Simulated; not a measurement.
# Notes on RbBr

```
Rb Br
1.0
     0.00000    3.47435    3.47435
     3.47435    0.00000    3.47435
     3.47435    3.47435    0.00000
Rb Br
1 1
Cartesian
  0.0000 0.0000 0.0000
  3.4743 3.4743 3.4743
```

Method: PBE, no spin polarisation; PAW, plane waves to 420 eV, 6×6×6 Γ-centred mesh, fermi-dirac occupations (width 0.0119 eV), atoms fixed.

- Contacts: Rb–Br at 3.47 Å: least valence density 0.07 e/Å³ and ELF 0.04 there, a closed-shell (ionic or weak) contact. These are pseudo-fields; inside the PAW spheres they differ from the all-electron ones.
- Electronic structure: The gap is 4.26 eV, direct at the points sampled.
- Band edges: Within 0.7 eV of the edges, the states project mainly on Br p (97 %) below the gap and on Rb s (75 %) and Br s (16 %) above it.
- Formation energy: -1.77 eV an atom against the elements' usual phases (free molecules for gases, crystals otherwise, with no correction for O₂ or N₂), so it is bound against them; other compounds may still compete. Relaxing would lower it.
- Charges: Bader charges in e: Rb +0.83, Br -0.83. In the mean Rb gives up most and Br takes most.

Origin: a known structure type with other elements, at an estimated volume, so it need not be a known compound.

Time and hardware: the run behind this (2 atoms in its input) took 10 s of wall time on one thread (processor not recorded). The program was a development build.
